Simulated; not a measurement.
Input

```yaml
crystal:
  lattice:
    - [3.0570777783, 0.0, 0.0]
    - [-1.5285388892, 2.6475070174, 0.0]
    - [0.0, 0.0, 4.9868382011]
  atoms:
    - { symbol: Li, position: [0.3333333333, 0.6666666667, 0.25] }
    - { symbol: Li, position: [0.6666666667, 0.3333333333, 0.75] }
hamiltonian:
  xc: pbesol
  pseudopotentials:
    kind: paw
    paw:
      Li: "pseudopotentials/Li.paw"
basis:
  ecutwfc: 420
  fft_grid_basis: typed
kpoints:
  mp_grid: { grid: [19, 19, 11], shift: [0, 0, 0] }
magnetization:
  spin_polarized: false
scf:
  occupations: { method: fermi_dirac, width: 0.1 }
```

and its output:

```
Warning: the record states the generating functional pbe (its physics header spells it `PBE`), which answers neither for hamiltonian.xc's functional nor for the pbesol family's — results may be inconsistent (PPs are generated against a specific XC)
Engine: dft, x86_64-unknown-linux-gnu
Pseudopotentials: kind: paw
Pseudopotential: Li, paw, valence charge 3, recommended cutoff 420 eV (normal) 
Functional definition: PBEsol
  exchange = pbesol_x
  correlation = pbesol_c
Crystal: 2 atoms, lattice volume = 40.362 Å³
Basis set: ecut = 420 eV, 785 PW (Γ)
Bands: 7, of which v1, the nominal top of the filled ones, is band 3 counted from 1 (2 counted from 0)
Symmetry: 24 space group operations
Space group: P63/mmc (ITA 194), of the structure as read, at distance tolerance 3.4e-5 Å
k-points: 240 of 3971
Non-local potential: Li, projectors of the file, l = 0: 3, l = 1: 2, l = 2: 1
PAW form: soft (Blöchl's): semilocal exchange-correlation on the pseudo side does not see the compensation charge
PAW one-centre angular grid: Li, 110 points (default); XC on 64 Gauss nodes
Initial density: superposition of atomic densities (neutral atoms: chi_scale 0, normalization atom), corrected by the library's trained network
Initial wavefunctions: pseudopotential atomic-orbital guess
Functional: x = pbesol(κ = 0.804, μ = 0.12345679012345678), c = pbesol(β = 0.046)
SCF iter   1: F=—  HF=-406.015510 eV  |F-HF|=—  |Δ(HF+E_count)|=         —  Δρ=1.53e-3  dr2=3.31e-4  ethr=1.77e-3  ⟨swp⟩=4.0  Hψ=11498  notcnv=0
SCF iter   2: F=—  HF=-406.014422 eV  |F-HF|=—  |Δ(HF+E_count)|=   1.09e-3  Δρ=6.95e-4  dr2=8.41e-5  ethr=5.52e-6  ⟨swp⟩=2.1  Hψ=4217  notcnv=0
SCF iter   3: F=—  HF=-406.014212 eV  |F-HF|=—  |Δ(HF+E_count)|=   2.09e-4  Δρ=4.57e-5  dr2=1.07e-6  ethr=1.40e-6  ⟨swp⟩=2.0  Hψ=2397  notcnv=0
iter 4 did not close the SCF: its close was put off for the readings that it lacked (scf_convergence_deferred on its scf_iter line)
SCF iter   4: F=-406.014212 eV  HF=-406.014212 eV  |F-HF|=3.22e-9  |Δ(HF+E_count)|=   3.42e-8  Δρ=2.52e-6  dr2=8.52e-10  ethr=1.78e-8  ⟨swp⟩=2.0  Hψ=2198  notcnv=0
iter 5 did not close the SCF: its close was put off for the readings that it lacked (scf_convergence_deferred on its scf_iter line)
SCF iter   5: F=-406.014212 eV  HF=-406.014212 eV  |F-HF|=1.48e-11  |Δ(HF+E_count)|=   2.30e-9  Δρ=1.13e-7  dr2=3.10e-12  ethr=1.42e-11  ⟨swp⟩=2.0  Hψ=2474  notcnv=0
SCF iter   6: F=-406.014212 eV  HF=-406.014212 eV  |F-HF|=2.27e-13  |Δ(HF+E_count)|=  1.55e-11  Δρ=1.62e-9  dr2=1.05e-15  ethr=1.00e-12  ⟨swp⟩=1.0  Hψ=4080  notcnv=0
SCF 1 converged in 6 iterations: F = -406.014212 eV  dr2 = 1.05e-15
SCF converged after 6 iterations
Free energy (F): -406.014212 eV
Harris-Foulkes:  -406.014212 eV  (|F-HF|=2.27e-13)
Internal energy: -405.981990 eV  (E = F + TS)
E sigma→0 (E₀):  -405.998101 eV
Entropy (-TS):   -0.032222 eV (-16.111 meV/atom)
Fermi energy:    1.025578 eV
--- Per-component energies (eV) ---
  E_band       = -180.194946
  E_kinetic    = 42.382845
  E_local      = -263.700366  (includes V_loc(G=0)·N_el)
  E_nonlocal   = -66.390755
  E_hartree    = 78.180204
  E_xc         = -19.794823
  E_vxc        = -25.629065  (∫ρ·V_xc dr)
  E_paw        = -39.179973  (= ΣΔE_a)
  E_vpaw       = -23.218030  (= ΣTr[D̂ρ^β])
  E_aug_tail   = 0.000016  (compensation charges beyond the density's cutoff)
  E_ewald      = -137.479138
  E_smearing   = -0.032222  (= −TS)
  E_closure    = 0.000000  (closes the sum)
  Σ components = -406.014212   (vs F -406.014212, Δ=0.00e0)
```

The run behind this (2 atoms in its input) needed 2.3 s of wall time on 2 threads of Intel Xeon Platinum 8488C (Sapphire Rapids). The host was shared with other jobs. The program was a development build.
